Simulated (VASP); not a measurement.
# FeO: DFT+U with U raised in steps, by symmetry

FeO, R-3m (no. 166), 4 atoms in the cell. PBEsol, DFT+U, U raised in steps; PAW potentials Fe, O (PBE set).

| Symmetry (ISYM) | U at once less U in steps (meV/atom) | Gap with U at once (eV) | Time (s) |
|---|---|---|---|
| 0 | 0.0 | 0.00 | 397 |
| 2 | 0.0 | 0.00 | 228 |

Limits: One magnetic order was run, so the gaps needn't be those of the ground state; other fillings of the same shell may lie lower.

## Input of the first row

INCAR.step1:
```
ALGO     = Normal         # electronic algorithm
AMIX     = 0.2          
AMIX_MAG = 0.8          
BMIX     = 1E-4         
BMIX_MAG = 1E-4         
EDIFF    = 1E-6           # SCF threshold, eV
ENCUT    = 520            # plane-wave cutoff, eV
GGA      = PS             # functional
ISMEAR   = 0              # smearing method
ISPIN    = 2              # spin polarisation
ISYM     = 0            
LASPH    = T              # aspherical terms in the spheres
LCHARG   = T              # write CHGCAR
LDAU     = T              # DFT+U
LDAUJ    = 0 0          
LDAUL    = 2 -1           # shell
LDAUPRINT= 1            
LDAUTYPE = 2            
LDAUU    = 0 0            # U, eV
LMAXMIX  = 4              # l up to which the mixer works
LORBIT   = 11             # projections on sites
LREAL    = F              # projectors in reciprocal space
LWAVE    = T              # write WAVECAR
MAGMOM   = 4 -4 0 0       # initial moments
NELM     = 200            # most SCF steps
PREC     = Accurate       # precision mode
SIGMA    = 0.05           # smearing width, eV
```

INCAR.step2, as INCAR.step1 but for:
```
- LDAUU = 0 0
+ ICHARG = 1
+ ISTART = 1
+ LDAUU = 1 0
```

INCAR.step3, as INCAR.step2 but for:
```
- LDAUU = 1 0
+ LDAUU = 2 0
```

INCAR.step4 to INCAR.step6 change the same tag again: LDAUU = 3 0, 4 0, 5 0.

INCAR.step7, as INCAR.step6 but for:
```
- ICHARG = 1
- ISTART = 1
- LCHARG = T
- LWAVE = T
+ LCHARG = F
+ LWAVE = F
```

KPOINTS:
```
k-points
0
Gamma
  8 8 4
```

POSCAR:
```
FeO
1.0
    3.0376418046      0.0000000000      0.0000000000
   -1.5188209023     -0.8768916568     -2.5195772846
    0.0000000000      5.2613499408      0.0000000000
Fe O
2 2
Direct
    0.0000000000      0.0000000000      0.0000000000
    0.5000000000      0.0000000000      0.5000000000
    0.2500000000      0.5000000000      0.7500000000
    0.7500000000      0.5000000000      0.2500000000
```

Commands (each step's output is kept before the next begins):
```
cat potpaw_PBE.64/Fe/POTCAR potpaw_PBE.64/O/POTCAR > POTCAR
cp INCAR.step1 INCAR
mpirun -np 4 vasp_std > vasp.out
cp INCAR.step2 INCAR
mpirun -np 4 vasp_std > vasp.out
cp INCAR.step3 INCAR
mpirun -np 4 vasp_std > vasp.out
cp INCAR.step4 INCAR
mpirun -np 4 vasp_std > vasp.out
cp INCAR.step5 INCAR
mpirun -np 4 vasp_std > vasp.out
cp INCAR.step6 INCAR
mpirun -np 4 vasp_std > vasp.out
rm WAVECAR CHGCAR CHG
cp INCAR.step7 INCAR
mpirun -np 4 vasp_std > vasp.out
```

Changes of the last row against the first:
```
(all steps)
- ISYM = 0
+ ISYM = 2
```

VASP 6.6.1 took 397 s on 4 cores (Intel Xeon Platinum 8488C (Sapphire Rapids)), a shared host.
